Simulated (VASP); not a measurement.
# MgSe (Imm2) in VASP: band structure with LDA

Aim: the band structure of MgSe with LDA.

Everything below comes from runs of VASP 6.6.1. Logs are shortened: lines on timing, memory, paths and dates and some standing lists are left out, and cuts for length are marked.

## 1. The crystal as given

The structure is orthorhombic, space group Imm2 (No. 44). Conventional cell: a = 4.132 Å, b = 4.175 Å, c = 5.844 Å, α = 90.00°, β = 90.00°, γ = 90.00°. Mg (site symmetry mm2) has 4 Se at 2.54 Å as nearest neighbours. Se (site symmetry mm2) has 4 Mg at 2.54 Å as nearest neighbours.

The cell comes from a database or a generator and needn't be the stable form of this composition.

## 2. Band structure, LDA

Input file POSCAR:

```
MgSe                                    
1.0
    4.1323452804      0.0000000000      0.0000000000
    0.0000000000      5.8440187400      0.0000000000
    0.0000000000      0.0000000000      4.1745878825
  Mg              Se            
     2     2
Direct
     0.0000000000000000    0.0010936972547074    0.0000000000000000
     0.5000000000000000    0.5010936972547074    0.5000000000000000
     0.0000000000000000    0.2489063027452926    0.5000000000000000
     0.5000000000000000    0.7489063027452926    1.0000000000000000
```

Input file INCAR.step1:

```
SYSTEM = MgSe
PREC = Accurate
ENCUT = 220
EDIFF = 1E-6
ISMEAR = 0
SIGMA = 0.02
LREAL = .False.
LASPH = .True.
NELM = 60
ALGO = Normal
ISIF = 2
LWAVE = .False.
LCHARG = .True.
GGA = CA
```

Input file KPOINTS.step1:

```
Automatic mesh
0
Gamma
  3 2 3
  0 0 0
```

Input file INCAR.step2:

```
SYSTEM = MgSe
PREC = Accurate
ENCUT = 220
EDIFF = 1E-6
ISMEAR = 0
SIGMA = 0.05
LREAL = .False.
LASPH = .True.
NELM = 60
ALGO = Normal
ISIF = 2
LWAVE = .False.
LCHARG = .False.
GGA = CA
ICHARG = 11
```

Input file KPOINTS.step2:

```
path GXSYGZURTZ,YT,UX,SR
15
line-mode
reciprocal
 0.0000000000  0.0000000000  0.0000000000  G
-0.5000000000  0.0000000000  0.0000000000  X

-0.5000000000  0.0000000000  0.0000000000  X
-0.5000000000  0.0000000000 -0.5000000000  S

-0.5000000000  0.0000000000 -0.5000000000  S
 0.0000000000  0.0000000000 -0.5000000000  Y

 0.0000000000  0.0000000000 -0.5000000000  Y
 0.0000000000  0.0000000000  0.0000000000  G

 0.0000000000  0.0000000000  0.0000000000  G
 0.0000000000 -0.5000000000  0.0000000000  Z

 0.0000000000 -0.5000000000  0.0000000000  Z
-0.5000000000 -0.5000000000  0.0000000000  U

-0.5000000000 -0.5000000000  0.0000000000  U
-0.5000000000 -0.5000000000 -0.5000000000  R

-0.5000000000 -0.5000000000 -0.5000000000  R
 0.0000000000 -0.5000000000 -0.5000000000  T

 0.0000000000 -0.5000000000 -0.5000000000  T
 0.0000000000 -0.5000000000  0.0000000000  Z

 0.0000000000  0.0000000000 -0.5000000000  Y
 0.0000000000 -0.5000000000 -0.5000000000  T

-0.5000000000 -0.5000000000  0.0000000000  U
-0.5000000000  0.0000000000  0.0000000000  X

-0.5000000000  0.0000000000 -0.5000000000  S
-0.5000000000 -0.5000000000 -0.5000000000  R
```

Potentials or basis: VASP PAW LDA potentials, release 64 (Mg, Se).

Started as:

```
cat potpaw_LDA.64/Mg/POTCAR potpaw_LDA.64/Se/POTCAR > POTCAR
cp INCAR.step1 INCAR
cp KPOINTS.step1 KPOINTS
mpirun -np 1 vasp_std > vasp.out
cp INCAR.step2 INCAR
cp KPOINTS.step2 KPOINTS
mpirun -np 1 vasp_std > vasp.out
```

OUTCAR:

```text
SYSTEM = MgSe
   PREC = Accurate
   ENCUT = 220
   EDIFF = 1E-6
   ISMEAR = 0
   LREAL = .False.
   LASPH = .True.
   NELM = 60
   ISIF = 2
   GGA = CA
   ICHARG = 11

 ion  position               nearest neighbor table
   1  0.000  0.001  0.000-   4 2.54   4 2.54   3 2.54   3 2.54
   2  0.500  0.501  0.500-   3 2.54   3 2.54   4 2.54   4 2.54
   3  0.000  0.249  0.500-   2 2.54   2 2.54   1 2.54   1 2.54
   4  0.500  0.749  0.000-   1 2.54   1 2.54   2 2.54   2 2.54

  LATTYP: Found a simple orthorhombic cell.
 ALAT       =     4.1323452804
 B/A-ratio  =     1.0102224280
 C/A-ratio  =     1.4142135624

  Lattice vectors:

 A1 = (  -4.1323452804,   0.0000000000,   0.0000000000)
 A2 = (   0.0000000000,   0.0000000000,   4.1745878825)
 A3 = (   0.0000000000,   5.8440187400,   0.0000000000)

Analysis of symmetry for initial positions (statically):
=====================================================================
 Subroutine PRICEL returns following result:

  LATTYP: Found a body centered orthorhombic cell.
 ALAT       =     4.1323452804
 B/A-ratio  =     1.0102224280
 C/A-ratio  =     1.4142135624

  Lattice vectors:

 A1 = (   2.0661726402,   2.9220093700,   2.0872939413)
 A2 = (  -2.0661726402,   2.9220093700,  -2.0872939413)
 A3 = (  -2.0661726402,  -2.9220093700,   2.0872939413)

   2 primitive cells build up your supercell.

 Routine SETGRP: Setting up the symmetry group for a
 simple orthorhombic supercell.

 Subroutine GETGRP returns: Found  4 space group operations
 (whereof  4 operations were pure point group operations)
 out of a pool of  8 trial point group operations.

The static configuration has the point symmetry C_2v.

Analysis of symmetry for dynamics (positions and initial velocities):
=====================================================================
 Subroutine PRICEL returns following result:

  LATTYP: Found a body centered orthorhombic cell.
 ALAT       =     4.1323452804
 B/A-ratio  =     1.0102224280
 C/A-ratio  =     1.4142135624

  Lattice vectors:

 A1 = (   2.0661726402,   2.9220093700,   2.0872939413)
 A2 = (  -2.0661726402,   2.9220093700,  -2.0872939413)
 A3 = (  -2.0661726402,  -2.9220093700,   2.0872939413)
[... 111 lines left out ...]
   NFREE  =      0    steps in history (QN), initial steepest desc. (CG)
   ISIF   =      2    stress and relaxation
   ISYM   =      2    0-nonsym 1-usesym 2-fastsym
   POTIM  = 0.5000    time-step for ionic-motion
   TEBEG  =    0.0;   TEEND  =   0.0 temperature during run
   PSTRESS=    0.0 pullay stress
   NELECT =      16.0000    total number of electrons
   NUPDOWN=      -1.0000    fix difference up-down
   EMIN   =  10.00;   EMAX   =-10.00  energy-range for DOS
   EFERMI =   0.00;   METHOD = LEGACY
   ISMEAR =     0;   SIGMA  =   0.05  broadening in eV -4-tet -1-fermi 0-gaus
   EFERMI_NEDOS =   21; number of points for ismear=-14 and -15
   IALGO  =     38    algorithm
   IMIX   =      4    mixing-type and parameters
     AMIX     =   0.40;   BMIX     =  1.00
     AMIX_MAG =   1.60;   BMIX_MAG =  1.00
  volume/ion in A,a.u.               =      25.20       170.08
  Fermi-wavevector in a.u.,A,eV,Ry     =   0.886355  1.674968 10.689073  0.785625
  Thomas-Fermi vector in A             =   2.007510
   LORBIT       =      0    0 simple, 1 ext, 2 COOP (PROOUT), +10 PAW based schemes
   GGA     = CA    functional components
   LHFCALC =     F    Hartree Fock is set to
   AEXX    =    0.0000 exact exchange contribution
   IVDW    =     0    specifies the selected vdW correction
   LEPSILON=     F    determine dielectric tensor
   LRPA    =     F    only Hartree local field effects (RPA)
 non-spin polarized calculation
 Gauss-broadening in eV      SIGMA  =   0.05
  energy-cutoff  :      220.00
  volume of cell :      100.81
 maximum number of plane-waves:       768
 NGX is ok and might be reduce to    20

 number of electron      16.0000085 magnetization

 Free energy of the ion-electron system (eV)
  ---------------------------------------------------
  ext. energy  EPLUGINS =         0.00000000
  ---------------------------------------------------
  free energy    TOTEN  =       -16.51606146 eV

  energy without entropy =      -16.51606146  energy(sigma->0) =      -16.51606146

 E-fermi :   1.1088     XC(G=0):  -8.6690

 val. band max:        0.8881054787   @ k =   0.0000   0.0000   0.0000
 cond. band min:       3.4199116157   @ k =   0.0000   0.0000   0.0000
 fundamental gap:      2.5318061370
 Fermi energy:         1.1087635819

 k-point     1 :       0.0000    0.0000    0.0000
  band No.  band energies     occupation
      1     -10.9278      2.00000
      2     -10.0994      2.00000
      3      -2.2544      2.00000
      4      -0.3962      2.00000
      5      -0.3008      2.00000
      6       0.8211      2.00000
      7       0.8648      2.00000
      8       0.8881      2.00000
      9       3.4199      0.00000
     10       4.0464      0.00000
     11       5.5979      0.00000
     12       7.8710      0.00000
[... 331 lines left out ...]
 k-point    24 :      -0.5000    0.0000   -0.2857
  band No.  band energies     occupation
      1     -10.1909      2.00000
      2     -10.1909      2.00000
      3      -2.0169      2.00000
      4      -2.0169      2.00000
      5      -0.4930      2.00000
      6      -0.4930      2.00000
      7      -0.2706      2.00000
      8      -0.2706      2.00000
      9       4.9103      0.00000
     10       4.9103      0.00000
     11       6.3597      0.00000
     12       6.3597      0.00000

 [... further k-points ...]

------------------------ aborting loop because EDIFF is reached ----------------------------------------

  FORCE on cell =-STRESS in cart. coord.  units (eV):
  Direction    XX          YY          ZZ          XY          YZ          ZX
  --------------------------------------------------------------------------------------
  -------------------------------------------------------------------------------------
  Total        1.7568693     -0.2080170      1.3820014      0.0000000      0.0000000      0.0000000
  in kB       27.9208239     -3.3058843     21.9632831      0.0000000      0.0000000      0.0000000
  external PRESSURE =      15.5260742 kB  Pullay stress =       0.0000000 kB

 VOLUME and BASIS-vectors are now :
 -----------------------------------------------------------------------------
  energy-cutoff  :      220.00
  volume of cell :      100.81
      direct lattice vectors                 reciprocal lattice vectors
     4.132345280  0.000000000  0.000000000     0.241993331  0.000000000  0.000000000
     0.000000000  5.844018740  0.000000000     0.000000000  0.171115125  0.000000000
     0.000000000  0.000000000  4.174587883     0.000000000  0.000000000  0.239544604

 POSITION                                       TOTAL-FORCE (eV/Angst)
 -----------------------------------------------------------------------------------
      0.00000      0.00639      0.00000        -0.000000     -0.004880     -0.000000
      2.06617      2.92840      2.08729        -0.000000     -0.004880     -0.000000
      0.00000      1.45461      2.08729         0.000000      0.004880      0.000000
      2.06617      4.37662      0.00000         0.000000      0.004880      0.000000
 -----------------------------------------------------------------------------------
    total drift:                                0.000000      0.000509      0.000003

  FREE ENERGIE OF THE ION-ELECTRON SYSTEM (eV)
  ---------------------------------------------------
  free  energy   TOTEN  =       -16.5160614628 eV

  energy  without entropy=      -16.5160614628  energy(sigma->0) =      -16.51606146
```

It took 13 s on 1 thread of Intel Xeon 6975P-C (Granite Rapids), shared host; peak memory 0.17 GiB.

Results:

| Quantity | Value |
| --- | --- |
| Band gap on the k mesh | 2.53 eV |
| Band gap along the path | 2.53 eV |

Levels at the corners of the path, in eV from the valence-band top:
```
point  band 4  band 5  band 6  band 7  band 8  band 9  band 10  band 11  band 12
    Γ   -1.28   -1.19   -0.07   -0.02    0.00    2.53     3.16     4.71     6.98
    X   -2.74   -1.61   -1.61   -0.49   -0.49    5.37     5.37     6.27     6.27
    X   -2.74   -1.61   -1.61   -0.49   -0.49    5.37     5.37     6.27     6.27
    S   -3.16   -1.22   -1.22   -1.21   -1.21    3.17     3.17     4.74     4.74
    S   -3.16   -1.22   -1.22   -1.21   -1.21    3.17     3.17     4.74     4.74
    Y   -2.75   -1.63   -1.63   -0.43   -0.43    5.45     5.45     6.29     6.29
    Y   -2.75   -1.63   -1.63   -0.43   -0.43    5.45     5.45     6.29     6.29
    Γ   -1.28   -1.19   -0.07   -0.02    0.00    2.53     3.16     4.71     7.00
    Γ   -1.28   -1.19   -0.07   -0.02    0.00    2.53     3.16     4.71     7.01
    Z   -2.04   -0.75   -0.75   -0.67   -0.67    4.48     4.48     5.54     5.54
    Z   -2.04   -0.75   -0.75   -0.67   -0.67    4.48     4.48     5.54     5.54
    U   -3.45   -0.47   -0.47   -0.41   -0.41    4.09     4.09     6.75     6.75
    U   -3.45   -0.47   -0.47   -0.41   -0.41    4.09     4.09     6.75     6.78
    R   -2.66   -2.07   -2.07   -1.55   -1.55    5.06     5.06     7.22     7.22
    R   -2.66   -2.07   -2.07   -1.55   -1.55    5.06     5.06     7.22     7.22
    T   -3.47   -0.40   -0.40   -0.40   -0.40    4.13     4.13     6.85     6.85
    T   -3.47   -0.40   -0.40   -0.40   -0.40    4.13     4.13     6.85     6.85
    Z   -2.04   -0.75   -0.75   -0.67   -0.67    4.48     4.48     5.54     5.54
    Y   -2.75   -1.63   -1.63   -0.43   -0.43    5.45     5.45     6.29     6.29
    T   -3.47   -0.40   -0.40   -0.40   -0.40    4.13     4.13     6.85     6.85
    U   -3.45   -0.47   -0.47   -0.41   -0.41    4.09     4.09     6.75     6.75
    X   -2.74   -1.61   -1.61   -0.49   -0.49    5.37     5.37     6.27     6.27
    S   -3.16   -1.22   -1.22   -1.21   -1.21    3.17     3.17     4.74     4.74
    R   -2.66   -2.07   -2.07   -1.55   -1.55    5.06     5.06     7.22     7.22
```

Caveat: the k mesh is coarse (spacing up to 0.54 Å⁻¹), so the values aren't converged; the cutoff is under 1.25 times the usual one of these potentials, so pressure, stress and relaxed cells hold a basis-set (Pulay) error; the log is that of the step along the path at fixed density, whose energy, stress, charges and moments have no meaning.
